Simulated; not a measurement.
**CoRu4: rattling a relaxed structure**

The cell was found from a structure generator's guess, not taken from experiment.

All numbers below come from DFT PBE, scalar-relativistic, plane waves, PAW. Settings: cutoff 420 eV, Γ-centred mesh 12×12×12 on the computed 5-atom cell, Gaussian smearing of 0.10 eV; no spin polarisation.

The cell below (5 atoms, space group I4/m (No. 87)) is relaxed within its symmetry.

```xyz
5
Lattice="-2.9691 2.9691 1.8712 2.9691 -2.9691 1.8712 2.9691 2.9691 -1.8712" Properties=species:S:1:pos:R:3 pbc="T T T"
Co    0.0000    0.0000    0.0000
Ru   -0.5735    1.7576    1.8712
Ru    1.7576    0.5735    1.8712
Ru    1.2115    2.3956    0.0000
Ru    3.5426    1.2115    0.0000
```

For the test a repeat of it with 10 atoms (edges 3.74, 4.60, 8.40 Å) was strained at random (σ = 1.5 % a component), the atoms were moved at random (σ = 0.15 Å), and all was relaxed again on a coarse 6×6×4 mesh (in the run’s order of axes) with 0.20 eV smearing, with no symmetry imposed.

Trial moments died out on the coarse mesh, so the last step has no spin; another magnetic start might hold.

Question: Is the structure stable against such a distortion?

Answer: It returns, within 1 meV/atom of the unmoved cell on that mesh and with the same symmetry when read at 0.1 Å. So it is stable against the distortions that fit this cell and that this random move excites. Modes that don't fit the cell aren't tested.

Wall-clock times with 5 to 10 atoms in the input, where recorded: PBE single point (2 runs), 8.5 to 9.1 s each; PBE cell relaxation (2 runs), 43 s to 3.1 min each. They ran on 4 threads of Arm Neoverse V1. Launch command: `dft run input.yaml --threads 4 --pin off --max-ram 8192MiB --backend cpu --events-out ev --progress --plain --runs-dir out`. Each time covers all that its run computed. The hosts were shared, and the program was a development build.
